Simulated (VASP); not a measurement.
A run of VASP 6.6.1:

INCAR

```
PREC     = Accurate       # precision mode
ENCUT    = 520            # plane-wave cutoff, eV
EDIFF    = 1E-8           # SCF threshold, eV
ISMEAR   = -1             # smearing method
SIGMA    = 0.05           # smearing width, eV
LREAL    = F              # projectors in reciprocal space
LASPH    = T              # aspherical terms in the spheres
NELM     = 100            # most SCF steps
ALGO     = Normal         # electronic algorithm
ISIF     = 2              # what is computed and relaxed
LWAVE    = F              # write WAVECAR
LCHARG   = F              # write CHGCAR
GGA      = PE             # functional
LEFG     = T            
NBANDS   = 10             # bands
```

Contents of KPOINTS:

```
Automatic mesh
0
Gamma
  14 14 14
```

File POSCAR:

```
Ir
1.0
    2.5202500762      0.0000000000      0.0000000000
    0.0000000000      2.5202500762      0.0000000000
    0.0000000000      0.0000000000      2.6729672981
Ir
1
Direct
    0.0000000000      0.0000000000      0.0000000000
```

Potentials or basis: VASP PAW PBE potentials, release 64 (Ir).

Run with:

```bash
$ cat potpaw_PBE.64/Ir/POTCAR > POTCAR
$ mpirun -np 1 vasp_std > vasp.out
```

Hardware: 1 thread of AMD EPYC 9R45 (Zen 5), with other jobs on the host.

Problem. How long does it take, and how much memory?

Solution. Run time: 21 s on 1 thread of AMD EPYC 9R45 (Zen 5), with other jobs on the host, peak memory 0.13 GiB. Counts: scf iterations 14, k points 288.
